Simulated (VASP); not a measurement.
Here is a VASP 6.6.1 calculation.

File INCAR:

```
SYSTEM = AlCl
  PREC = Accurate
  ENCUT = 600
  EDIFF = 1E-7
  ISMEAR = -1
  SIGMA = 0.05
  LREAL = .False.
  LASPH = .True.
  NELM = 80
  ALGO = Fast
  ISIF = 3
  LWAVE = .False.
  LCHARG = .False.
  GGA = PE
  IBRION = 2
  NSW = 60
  EDIFFG = -0.02
```

The input KPOINTS:

```
regular mesh
0
Gamma
  8 8 8
  0 0 0
```

File POSCAR:

```
AlCl
1.0
    0.0000000000      2.8486347600      2.8486347600
    2.8486347600      0.0000000000      2.8486347600
    2.8486347600      2.8486347600      0.0000000000
Al Cl
1 1
Direct
    0.5000000000      0.5000000000      0.5000000000
    0.0000000000      0.0000000000      0.0000000000
```

Potentials or basis: VASP PAW PBE potentials, release 64 (Al, Cl).

Command:

```console
$ cat potpaw_PBE.64/Al/POTCAR potpaw_PBE.64/Cl/POTCAR > POTCAR
$ mpirun -np 1 vasp_std > vasp.out
```

What does it give for the space group after relaxing (to 0.05 Å)?

Fm-3m (No. 225).

Predict the relaxed cell.

a = 4.309 Å, b = 4.309 Å, c = 4.309 Å, α = 60.00°, β = 60.00°, γ = 60.00°.

The path:
| step | energy change (eV) | largest force (eV/Å) | pressure (GPa) | volume (Å³) |
| --- | --- | --- | --- | --- |
| 1 | 0.0000 | 0.0000 | 5.73 | 46.23 |
| 2 | -0.1316 | 0.0000 | 1.99 | 51.98 |
| 3 | -0.1577 | 0.0000 | 0.26 | 55.92 |
| 4 | -0.1581 | 0.0000 | -0.02 | 56.57 |

Caveat: the volume moved by over 15 % at a fixed basis, so the end points are rough.

Timing: the PBE cell relaxation behind this (2 atoms in its input) took 40 s of wall time on one MPI rank of Intel Xeon Platinum 8488C (Sapphire Rapids). The host was shared with other jobs, which can slow a run.
